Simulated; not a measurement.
Method: DFT PBE, scalar-relativistic, plane waves, PAW. All cells share a 420 eV cutoff and Γ-centred k meshes spaced about 0.3 Å⁻¹ or finer (0.25 for metals, 2π included). No spin polarisation.

Temperature and zero-point effects are left out.

Two relaxed structures of Si4S:

A.

```
Si S
1.0
     3.36005   -1.95278    0.00000
     3.36005    1.95278    0.00000
    -2.22762    0.00000    7.91932
Si S
4 1
Direct
  0.29339 0.29339 0.48510
  0.12141 0.12141 0.98011
  0.75526 0.75526 0.88300
  0.66121 0.66121 0.58327
  0.07873 0.07873 0.23152
```

B.

```
Si S
1.0
     3.63861    0.00000    0.00000
     0.00000    3.90884    0.00000
     0.00000    0.00000   16.16100
Si S
8 2
Direct
  0.75000 0.00000 0.29882
  0.75000 0.50000 0.21674
  0.25000 0.00000 0.70118
  0.25000 0.50000 0.78326
  0.75000 0.50000 0.87256
  0.75000 0.00000 0.95545
  0.25000 0.00000 0.04455
  0.25000 0.50000 0.12744
  0.25000 0.00000 0.37905
  0.75000 0.00000 0.62095
```

Question: Which is lower in energy, and by how much?

Answer: B is lower, by 57 meV/atom. A has space group Cm (No. 8), 20.8 Å³/atom and a gap of 0.53 eV on its mesh; B has space group Pmma (No. 51), 23.0 Å³/atom and a gap of 0.26 eV. A and B both hold Si–Si nets. In A, around Si on its first site lie 1 S at 2.19 Å and 3 Si at 2.38 Å; Si on its second site has 1 S at 2.16 Å and 3 Si at 2.37–2.38 Å; S is surrounded by 2 Si at 2.16–2.19 Å; 2 more sites not described. In B, Si on its first site has 2 S at 2.23 Å and 2 Si at 2.36 Å; Si on its second site has 4 Si at 2.32–2.36 Å; S is surrounded by 2 Si at 2.23 Å; 2 more sites not described. Both come from trial cells of a structure search.

Weakly bound directions are ill-defined at this level, which has no dispersion term (Pmma), and this can change margins and order among such cells. Kohn–Sham gaps at this level usually fall short of measured ones. Small gaps are read on the mesh alone, and bands can cross between its points. With atoms moved at random, A ended within 5 meV/atom of its own energy, in a cell of lower symmetry. With atoms moved at random, B came back.

Wall times, where recorded: PBE cell relaxation (2 runs, 5 to 10 atoms), 2 to 6.6 min each on one thread; PBE phonon run, 36 min on 3 threads. They ran on Intel Xeon at 2.7 GHz. Launch command of the longest: `dft run input.yaml --threads 3 --pin off --max-ram 7680MiB --backend cpu --events-out ev --progress --plain --runs-dir out`. Each time covers all that its run computed. The hosts were shared with other jobs. The program was a development build.
